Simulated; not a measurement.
Level of theory: DFT PBE, scalar-relativistic, plane waves, PAW. All cells share a 420 eV cutoff and Γ-centred k meshes spaced at most about 0.3 Å⁻¹ (about 0.25 or finer for metals, 2π included). No spin polarisation.

Energies over the elements count from the elements' standard structures at the same level (O₂ as a molecule), with no fitted energy shifts.

All energies are static (0 K, no zero-point motion). Only the structures computed here compete, so a lower one can exist. Weakly bound directions are ill-defined at this level, which has no dispersion term. These runs have no spin–orbit coupling, which can matter for Bi.

A search for Ge4Bi2O gave 4 distinct relaxed structures. Coordination counts Bi or Ge atoms around O (for each partner element, those within 1.25 times its shortest distance or 1.15 times the sum of covalent radii, where it is the nearest in units of that sum or under 1.3; the shortest distance is added where it exceeds 1.18 times the sum of covalent radii). Cells relaxed within their symmetry can be saddle points.

Q: Which structure of Ge4Bi2O came out lowest?

A: The one with space group P3m1 (No. 156), reached from: a cell proposed by chemical analogy. It has a = 4.260 Å, c = 12.694 Å, 28.5 Å³/atom, no gap on the mesh. Ge on its first site has 1 O at 1.80 Å and 3 Ge at 2.56 Å; Ge on its second site is surrounded by 1 O at 1.78 Å and 3 Bi at 2.77 Å; Bi on its first site is surrounded by 3 Ge at 2.77 Å; O is surrounded by 2 Ge at 1.78–1.80 Å; 3 more sites not described. Its energy over the elements is −0.18 eV/atom. Whether it is stable depends on the other phases of the system, which aren't compared here. An observed structure of this formula, if there is one, may be missing.

```cif
data_structure
_symmetry_space_group_name_H-M 'P3m1'
_symmetry_Int_Tables_number 156
_cell_length_a 4.2603
_cell_length_b 4.2603
_cell_length_c 12.6937
_cell_angle_alpha 90.000
_cell_angle_beta 90.000
_cell_angle_gamma 120.000
_cell_volume 199.53
loop_
_atom_site_label
_atom_site_type_symbol
_atom_site_symmetry_multiplicity
_atom_site_Wyckoff_symbol
_atom_site_fract_x
_atom_site_fract_y
_atom_site_fract_z
_atom_site_occupancy
Ge1 Ge 1 a 0.00000 0.00000 0.38110 1
Ge2 Ge 1 a 0.00000 0.00000 0.66282 1
Ge3 Ge 1 c 0.66667 0.33333 0.12898 1
Ge4 Ge 1 c 0.66667 0.33333 0.32521 1
Bi1 Bi 1 c 0.66667 0.33333 0.76328 1
Bi2 Bi 1 b 0.33333 0.66667 0.02593 1
O1 O 1 a 0.00000 0.00000 0.52267 1
```

Q: How much higher is the C2/m structure with 22.2 Å³/atom and coordination O 2 from 2.6 Å (reached from: random cell)?

A: 265 meV/atom. It has no gap on its mesh.

Q: How much higher is the I-42m structure with 25.1 Å³/atom and coordination O 4 (reached from: ZnIn2Se4 type (I-42m))?

A: 217 meV/atom. It has no gap on its mesh.

Some structure types and database cells were kept out of the candidates from the start, so a known form may be missing.
